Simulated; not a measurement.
Relaxed sheet of TeIrSe (a trial structure of the 1H type):

```
CELL_PARAMETERS angstrom
3.53578 0.00000 0.00000
-1.76789 3.06207 0.00000
0.00000 0.00000 32.00000
ATOMIC_POSITIONS crystal
Ir 0.00000 0.00000 0.50587
Se 0.33333 0.66667 0.54762
Te 0.33333 0.66667 0.44651
```

These are results of DFT PBE+D3(BJ), scalar-relativistic, plane waves, PAW, not measurements. Plane waves to 420 eV, a k mesh through Γ of 15×15×1 on the computed 3-atom cell and Gaussian smearing (0.10 eV); no spin polarisation. No periodic images along c.

Atoms relax at each strain; stress is positive in compression. Unstrained: gap none (metal or semimetal), thickness 3.235 Å.

(1) How does it respond to strain along x (y held) of -2, +2, +5 %?

Spin-orbit coupling is left out, which matters for the bands of heavy elements. Spin polarisation was left out, and a magnetic state may lie lower.

Results:

(1)
```json
{"strain (%)": "-2", "ΔE (meV/cell)": "6.2", "σxx (N/m)": "1.04", "σyy (N/m)": "0.47", "gap": "none (metal or semimetal)", "thickness (Å)": "3.283"}
{"strain (%)": "+2", "ΔE (meV/cell)": "6.6", "σxx (N/m)": "-1.07", "σyy (N/m)": "-0.40", "gap": "none (metal or semimetal)", "thickness (Å)": "3.189"}
{"strain (%)": "+5", "ΔE (meV/cell)": "45.3", "σxx (N/m)": "-2.68", "σyy (N/m)": "-0.73", "gap": "none (metal or semimetal)", "thickness (Å)": "3.122"}
```

Wall time of the runs with 3 atoms in the input, where recorded: PBE+D3(BJ) cell relaxation, 68 s; PBE+D3(BJ) relaxation (3 runs), 84 s to 1.8 min each. They ran on 2 threads (processor not recorded). Each time covers all that its run computed. The program was a development build.
